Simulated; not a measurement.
An input and the part of its output that reports the observables at the nuclei.

The cell is a diffraction structure from the COD whose atoms were relaxed with PBE, the cell held.

```yaml
crystal:
  lattice:
    - [3.5961, 0.0, 0.0]
    - [0.0, 3.5961, 0.0]
    - [0.0, 0.0, 5.177]
  atoms:
    - { symbol: Zr, position: [0.0, 0.0, 0.0] }
    - { symbol: Zr, position: [0.5, 0.5, 0.5] }
    - { symbol: O, position: [0.0, 0.5, 0.2011907693] }
    - { symbol: O, position: [0.0, 0.5, 0.7011907693] }
    - { symbol: O, position: [0.5, 0.0, 0.2988092307] }
    - { symbol: O, position: [0.5, 0.0, 0.7988092307] }
kpoints:
  mp_grid: { grid: [8, 8, 6] }
scf:
  occupations: { method: fermi_dirac, width: 0.02 }
hamiltonian:
  xc: pbesol
  pseudopotentials: { kind: paw }
output:
  forces: true
  stress: true
  populations: true
  efg:
    quadrupole_moments_barn: { Zr: -0.176, O: -0.02558 }
    contact_densities: true
```

```sh
dft run input.yaml --threads 1 --pin off --max-ram 3072MiB --backend cpu --events-out ev --progress --plain --runs-dir out
```

Of the output, the block on the nuclei alone is shown; the set-up, the SCF iterations, energies, forces and stress are cut. One atom of each set with nearly equal values is shown.

```
--- PAW observables at the nuclei: V_zz in 10²¹ V/m², potentials from the cell's mean, atoms counted from 1 ---
  atom   1  Zr V_zz =    +5.196909   η = 0.0000   by run symmetry: allowed   C_q = -22.1163 MHz
            electrostatic potential = -5926.346936 V   contact ρ = 489720.166102 e/Å³
  atom   3  O  V_zz =    +1.027884   η = 0.1750   by run symmetry: allowed   C_q = -0.6358 MHz
            electrostatic potential = -628.151623 V   contact ρ = 2143.203272 e/Å³
```

Hardware: 1 thread of Intel Xeon 6975P-C (Granite Rapids) (x86_64; 16 cores open to the job, memory cap 3.0 GiB, no GPU), a shared host with a load of 0.6 a core. Wall time 5.1 s, CPU time 5.1 s, peak memory 0.49 GiB.

Without spin–orbit coupling (the program notes it for Zr) the gradients can shift by some per cent, and by up to a factor of two, as the program warns.
